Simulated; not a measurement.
Energy ranking of ZnGa₂O₂ structures

The calculation used DFT PBE, scalar-relativistic, plane waves, PAW. Settings: cutoff 420 eV, Γ-centred meshes spaced at most about 0.3 Å⁻¹, and about 0.25 Å⁻¹ or finer for metals (2π included), Gaussian smearing. No spin polarisation.

The zero of energy is the elements' standard structures at the same level (O₂ as a molecule); no fitted shifts are applied.

Temperature and zero-point effects are left out. The comparison covers the computed candidates alone. Weakly bound directions are ill-defined at this level, which has no dispersion term (I4/mcm, P6/mmm at 18.3 Å³/atom, P6/mmm at 19.8 Å³/atom), and this can change margins and order among such cells. Kohn–Sham gaps at this level usually fall short of measured ones.

Invented guesses were relaxed alike, and ends that match in structure were merged. ΔE counts from the first row. Coordination counts O atoms around Ga and Zn (those within 1.25 times the shortest such distance or 1.15 times the sum of covalent radii; a plus sign parts nearer from farther groups; the shortest distance is added where it is long for a bond). The ends were matched against large subsets of the Crystallography Open Database and the Materials Project, so a missing match doesn't prove that a structure is unreported.

```csv
#,reached from,type and space group,atoms,Å³/atom,coordination,ΔE (meV/atom),gap on mesh (eV),in databases
1,CaBe2N2 type (I4/mcm),I4/mcm (No. 140),10,17.1,"Zn 8 from 3.2 Å, Ga 3",0,0.00,no match
2,Pd2Cl2O type (I4_1/amd),I4_1/amd (No. 141),10,26.9,"Zn 4+2 from 2.9 Å, Ga 2",160,0.62,no match
3,random cell,P6/mmm (No. 191),5,18.3,"Zn 12 from 3.6 Å, Ga 2",203,0.00,no match
4,random cell,P6/mmm (No. 191),5,19.8,"Zn 2, Ga 6 from 2.8 Å",216,0.00,no match
5,BaAs2Pd2 type (P4/mmm),P4/mmm (No. 123),5,13.1,"Zn 8 from 3.1 Å, Ga 4",256,0.00,no match
```

The lowest: Space group I4/mcm (No. 140), tetragonal, a = 6.741 Å, c = 7.545 Å. Zn is surrounded by 8 Ga at 3.16 Å and 8 O at 3.23 Å; Ga is surrounded by 3 O at 1.96–1.99 Å, 1 Ga at 3.02 Å and 4 Zn at 3.16 Å; O has 3 Ga at 1.96–1.99 Å, 1 O at 2.59 Å and 4 Zn at 3.23 Å. Its energy over the elements is −0.54 eV/atom. It lies below the elements, which doesn't yet make it stable against other compounds or structures. An observed structure of this formula, if there is one, may be missing.

```
Zn Ga O
1.0
    -3.37065    3.37065    3.77254
     3.37065   -3.37065    3.77254
     3.37065    3.37065   -3.77254
Zn Ga O
2 4 4
Direct
  0.25000 0.25000 0.00000
  0.75000 0.75000 0.00000
  0.84172 0.34172 0.18344
  0.34172 0.15828 0.50000
  0.15828 0.65828 0.81656
  0.65828 0.84172 0.50000
  0.36404 0.86404 0.22809
  0.86404 0.63596 0.50000
  0.63596 0.13596 0.77191
  0.13596 0.36404 0.50000
```

The second: Space group I4_1/amd (No. 141), tetragonal, a = 5.410 Å, c = 18.364 Å. Zn has 4 Ga at 2.66 Å and 4 O at 2.88 Å; around Ga lie 2 O at 1.88 Å and 2 Zn at 2.66 Å; around O lie 2 Ga at 1.88 Å and 2 Zn at 2.88 Å. Counting O atoms around Ga and Zn, the first has Zn 8 from 3.2 Å, Ga 3 and the second has Zn 4+2 from 2.9 Å, Ga 2. Cells relaxed within their symmetry can be saddle points.

```cif
data_structure
_symmetry_space_group_name_H-M 'I4_1/amd:1'
_symmetry_Int_Tables_number 141
_cell_length_a 5.4104
_cell_length_b 5.4104
_cell_length_c 18.3643
_cell_angle_alpha 90.000
_cell_angle_beta 90.000
_cell_angle_gamma 90.000
_cell_volume 537.57
loop_
_atom_site_label
_atom_site_type_symbol
_atom_site_symmetry_multiplicity
_atom_site_Wyckoff_symbol
_atom_site_fract_x
_atom_site_fract_y
_atom_site_fract_z
_atom_site_occupancy
Zn1 Zn 4 a 0.00000 0.00000 0.00000 1
Ga1 Ga 8 c 0.00000 0.25000 0.12500 1
O1 O 8 e 0.50000 0.50000 0.30424 1
```

Some candidate types were left out of the draw beforehand, so a known form may be missing.
